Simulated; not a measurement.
**Ionic part of the dielectric constant of BeS, mode by mode**

Level of theory: DFT PBE, scalar-relativistic, plane waves, PAW. Plane waves to 420 eV; Γ-centred k mesh 12×12×2; fixed occupations. No spin polarisation. Phonons by linear response, acoustic sum rule imposed.

Space group P6_3mc (No. 186), hexagonal, a = 3.443 Å, c = 11.296 Å. Be on its first site is surrounded by 4 S at 2.11 Å; Be on its second site is surrounded by 4 S at 2.11–2.12 Å; S on its first site has 4 Be at 2.11 Å; around S on its second site lie 4 Be at 2.11–2.12 Å.

The cell was found from a structure generator's guess, not taken from experiment.

The primitive cell has V = 115.99 Å³ and ε∞,zz = 5.314. Each polar mode adds Δε = (4.92064×10⁷/V)·S/ν² along z, with S its oscillator strength in e²/amu, ν in cm⁻¹ and V in Å³.

Task: From these modes, find each Δε and ε0,zz.
```tsv
ν (cm⁻¹)	S_zz (e²/amu)
368.87	0.00092
554.07	1.519
599.80	0.00633
```

Result:
| ν (cm⁻¹) | Δε |
| --- | --- |
| 368.87 | 0.00 |
| 554.07 | 2.10 |
| 599.80 | 0.01 |

The sum is 2.11, so ε0,zz = 7.42; the run's tensor has 7.42.

Task: Where do the longitudinal modes lie for a wave vector along z?

Result: At 368.93, 599.47, 655.13 cm⁻¹. The Lyddane–Sachs–Teller product Π(ν_LO/ν_TO)² = 1.40 agrees with ε0/ε∞ = 1.40.

Time and hardware: the PBE phonon run behind this took 8.8 min on one thread of Intel Xeon at 2.5 GHz (Skylake/Cascade Lake), with a peak memory of 1.3 GiB. Command: `dft run input.yaml --threads 1 --pin off --max-ram 2560MiB --backend cpu --events-out ev --progress --plain --runs-dir out`. The host was shared, and the program was a development build.
